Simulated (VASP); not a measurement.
BeTe in VASP 6.6.1, single-point calculation

INCAR

```
LASPH = .TRUE.
EDIFF = 1E-7
IBRION = -1
NBANDS = 11
PREC = Medium
NSW = 0
ALGO = Normal
LREAL = .FALSE.
LWAVE = .FALSE.
ENCUT = 520
ISMEAR = 0
METAGGA = R2SCAN
NELECT = 7.5
ISIF = 2
NELM = 120
LCHARG = .FALSE.
SIGMA = 0.01
```

KPOINTS

```
KPOINTS created by Atomic Simulation Environment
0
Gamma
8 8 8
0 0 0
```

POSCAR

```
Be Te
 1.0000000000000000
    -0.0812157754000000    2.8367923533999999    2.8367923533999999
     2.8367923533999999   -0.0812157754000000    2.8367923533999999
     2.8367923533999999    2.8367923533999999   -0.0812157754000000
 Be  Te
   1   1
Cartesian
 -0.0077512726149652 -0.0077512726149652 -0.0077512726149652
  1.4058435054649649  1.4058435054649647  1.4058435054649652
```

The recommended PBE PAW datasets give the neutral cell 8 valence electrons.

Command

```
mpirun -np 1 vasp_std
```

How does this run end, and what does it give?

It converged. Results: pressure -18.8 GPa; largest force 0.21 eV/Å.

OSZICAR

```
N       E                     dE             d eps       ncg     rms          rms(c)
DAV:   1    -0.846857433250E+01   -0.84686E+01   -0.27811E+03  1430   0.497E+02
DAV:   2    -0.322553905215E+02   -0.23787E+02   -0.22871E+02  1816   0.861E+01
DAV:   3    -0.333195417288E+02   -0.10642E+01   -0.10534E+01  1861   0.192E+01
DAV:   4    -0.333302541373E+02   -0.10712E-01   -0.10711E-01  1725   0.222E+00
DAV:   5    -0.333304488748E+02   -0.19474E-03   -0.19474E-03  1808   0.290E-01    0.406E+00
DAV:   6    -0.324158348579E+02    0.91461E+00   -0.25733E-01  1517   0.272E+00    0.248E+00
DAV:   7    -0.324370588570E+02   -0.21224E-01   -0.49126E-02  1747   0.128E+00    0.518E-01
DAV:   8    -0.324394409592E+02   -0.23821E-02   -0.27437E-03  1811   0.394E-01    0.108E-01
DAV:   9    -0.324397762699E+02   -0.33531E-03   -0.71666E-04  1713   0.158E-01    0.379E-02
DAV:  10    -0.324398196104E+02   -0.43340E-04   -0.61400E-05  1746   0.512E-02    0.128E-02
DAV:  11    -0.324398195907E+02    0.19709E-07   -0.56778E-06  1649   0.191E-02    0.178E-03
DAV:  12    -0.324398195867E+02    0.39235E-08   -0.18628E-07  1749   0.260E-03
   1 F= -.32439820E+02 E0= -.32439747E+02  d E =-.145689E-03
```

The cell is charged and sits in a uniform background.

On sound settings r²SCAN gives a gap of 2.26 eV on its mesh and a pressure of -2.5 GPa for the intended cell.

The VASP run behind this (2 atoms in its input) took 18 s of wall time on one MPI rank of Intel Xeon 6975P-C. The host was shared with other jobs.
